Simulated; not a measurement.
## Sr₂H₆Os: from a trial structure to a relaxed crystal

These are results of DFT PBE, scalar-relativistic, plane waves, PAW, not measurements. Cutoff 420 eV, Γ-centred k mesh, Gaussian smearing, no spin polarisation in the final step.

Sr₂H₆Os was placed on the sites of a reported Li2ZrF6 cell (P-31m, No. 162), with Os in place of Zr, Sr in place of Li, H in place of F, at a guessed volume.

```
Sr H Os
1.0
     5.11387    0.00000    0.00000
    -2.55693    4.42874    0.00000
     0.00000    0.00000    4.78526
Sr H Os
2 6 1
Direct
  0.33333 0.66667 0.50000
  0.66667 0.33333 0.50000
  0.33300 0.00000 0.24000
  0.00000 0.33300 0.24000
  0.66700 0.66700 0.24000
  0.00000 0.66700 0.76000
  0.66700 0.00000 0.76000
  0.33300 0.33300 0.76000
  0.00000 0.00000 0.00000
```

Cell and atoms relax at zero pressure; the relaxation can't lower the symmetry of the start. After a coarse first stage the cell is made exact in the group found at 0.06 Å.

The zero of energy is the elements' standard structures at the same level (H₂ as a molecule); no fitted shifts are applied.

(1) Describe the relaxed structure.

(2) What are its volume, energy, density and gap?

## Answers

(1) It keeps P-31m (No. 162). Conventional cell: a = 5.523 Å, c = 4.242 Å. Around Sr lie 6 H at 2.39 Å; H has 1 Os at 1.72 Å; Os is coordinated by 6 H at 1.72 Å.

Space group P-31m (No. 162). a = 5.523 Å, b = 5.523 Å, c = 4.242 Å, α = 90.00°, β = 90.00°, γ = 120.00°
```csv
atom,site,symmetry,x,y,z
Sr,2d,3.2,0.3333,0.6667,0.5000
H,6k,..m,0.2660,0.0000,0.2127
Os,1a,-3.m,0.0000,0.0000,0.0000
```

(2) The volume per atom is 12.45 Å³. The density is 5.50 g/cm³ and the energy over the elements is -0.155 eV/atom. The gap on the 6×6×6 mesh is 0.79 eV.

The final run used a 6×6×6 mesh on its 9-atom cell and 0.02 eV smearing. Spin–orbit coupling is left out. A structure relaxed within its symmetry needn't be a true minimum. The steps took roughly 60 core-seconds in all.

Cost: 3 runs of about 1 core-minutes in all, on Arm Neoverse V1 (shared hosts).